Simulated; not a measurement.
Charge transition levels of Ag started on an Al site in zincblende AlP

Supercell of 64 atoms (a = 10.940 Å, b = 10.940 Å, c = 10.940 Å, α = 90.00°, β = 90.00°, γ = 90.00°), the single k point (¼, ¼, ¼) without its symmetry partners, the program with PAW and plane waves, without spin–orbit coupling. Each charge state was relaxed with PBEsol; where several starts ran, each row takes the lowest. The valence top and gap of the host come from its small cell on a dense mesh, with the band extrema sought between the mesh points, lined up by the mean potential. Energies hold the monopole and alignment terms (assumed dielectric constant 9.8) and put the Fermi level at the host's valence top.

PBEsol (host gap 1.45 eV):

| charge | energy less that of q = +1 (eV) | moment (μB) | nearest atoms to the placed atom or the middle of the vacant sites (Å) |
| --- | --- | --- | --- |
| +1* | 0.000 | 1.0 | P 2.40, P 2.44, P 2.45, P 2.45 |
| 0 | -0.003 | 2.0 | P 2.41, P 2.45, P 2.45, P 2.45 |
| −1 | 0.570 | 1.0 | P 2.42, P 2.43, P 2.45, P 2.45 |
| −2 | 1.584 | 0 (no spin) | P 2.42, P 2.44, P 2.44, P 2.44 |

Question: Where do the PBEsol transition levels lie? A level (q/q′) is [E(q′) − E(q)]/(q − q′).

Answer: Among the charges computed, from the valence top: (+1/0) at 0.00 eV (with a starred state), below the gap; (0/−1) at 0.57 eV; (−1/−2) at 1.01 eV.

* the charge sits partly or wholly in a band of the host, so this cell can't place a level with this state, and a match or miss with it says little.

A level within a few tenths of an eV of an edge may be shallow, or near the edge only because that functional's gap is too small. A cell of this size at one k point can't place a shallow carrier.

The alignment term reaches 0.34 eV here, and the levels are uncertain by a good part of that.

By PBEsol the host's top filled band at this k point lies 0.15 eV below the valence top and its lowest empty band 0.48 eV above the conduction edge. A charge in those bands shifts the levels by as much, and the point-charge term doesn't apply to it.

A level outside the gap means that one of its two charge states isn't stable for a Fermi level in the gap, in this cell.

Silver on the aluminium site acts as a double acceptor, with (0/−1) near the middle of the PBEsol gap and (−1/−2) in its upper part. The electron count explains this: silver brings one valence s electron where aluminium brings three, leaving two holes in the bonding shell around the site. These holes probably occupy t₂-like states of phosphorus 3p character with an antibonding admixture of silver 4d, which pushes them up from the valence band. The neutral moment of 2.0 μB fits two parallel spins in such a shell, and the first added electron pairs one of them. The second electron enters at a higher Fermi level, as expected from the repulsion between electrons in a compact shell, so the singly negative state keeps a window of its own. The results therefore support deep acceptor behaviour rather than shallow p-type doping, but they establish no donor level. The small spread in Ag–P distances is no proof of a Jahn–Teller distortion, since the k-point sampling itself can lift the degeneracy of the t₂ shell.

Wall times, where recorded: PBEsol relaxation (4 runs, 64 atoms), 3.6 to 29 s each on 7 to 8 threads, plus one NVIDIA GB200 GPU for 3 of the runs; PBEsol single point (5 runs), 0.7 to 21 s each on 7 to 8 threads, plus one NVIDIA GB300 GPU for 2 of the runs. They ran on 7 to 8 threads of Arm Neoverse V2 (where recorded), plus one NVIDIA GB200 or GB300 GPU for 5 of the runs. Launch command of the longest: `dft run in.yaml --threads 7 --pin off --max-ram 13300MiB --runs-dir r --events-out ev --progress --plain`. The times give a sense of scale, and aren't a controlled comparison. Some machines were shared, so the times are rough. The program was a development build.
